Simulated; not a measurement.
Crystal: CoP.

```
CELL_PARAMETERS angstrom
2.73911 0.00000 0.00000
0.00000 2.73911 0.00000
0.00000 0.00000 2.96042
ATOMIC_POSITIONS crystal
Co 0.00000 0.00000 0.00000
P 0.50000 0.50000 0.50000
```

The cell was built by a generator and needn't be a form met in nature.

Program: an electronic-structure code. Alike in all runs: potentials or basis built-in PAW; spin collinear, ferromagnetic start; cell as given; k mesh 5 × 5 × 5; smearing fermi-dirac 0.05 eV; the mesh is coarse, so values aren't converged.

Question: Order these runs on this cell by their pressure, lowest first.
A. level HSE03; cutoff (eV) 420; points for each segment of the path 4
B. level HF; cutoff (eV) 420
C. level PBE0; cutoff (eV) 420
D. level r2SCAN50; cutoff (eV) 500
E. level r2SCANh; cutoff (eV) 500

Answer: C (-10.2 GPa), E (-5.6 GPa), A (-3.9 GPa), D (35.1 GPa), B (84.3 GPa).

Caveats: all runs use coarse meshes; the magnetic or orbital state may not be the lowest; a cell with one magnetic atom can't hold antiferromagnetic order, which such compounds often take; the PAW data sets come from PBE, with cores solved anew for the run's functional, which leaves a small shift of forces and pressure; the thresholds are loose for stress; the cell as given lies far from equilibrium (some runs); so large a pressure means that the cell lies far from this level's equilibrium, or that cutoff or potentials fall short (some runs); the pressure on the cell as given is tens of GPa (some runs).

Cost: 5 timed runs behind this (inputs of 2 atoms) took 32 s to 7.3 min of wall time each (median 93 s), on 2 threads of AMD EPYC 7571 or AMD EPYC 7R13 (Zen 3), plus one NVIDIA H100 GPU for 2 of the runs. Among them: PBE0 single point, 32 s on one NVIDIA H100 GPU, with 2 threads; r2SCAN50 single point, 7.3 min on 2 threads. This isn't a like-for-like benchmark. The hosts were shared, so the times are rough. The program was a development build.
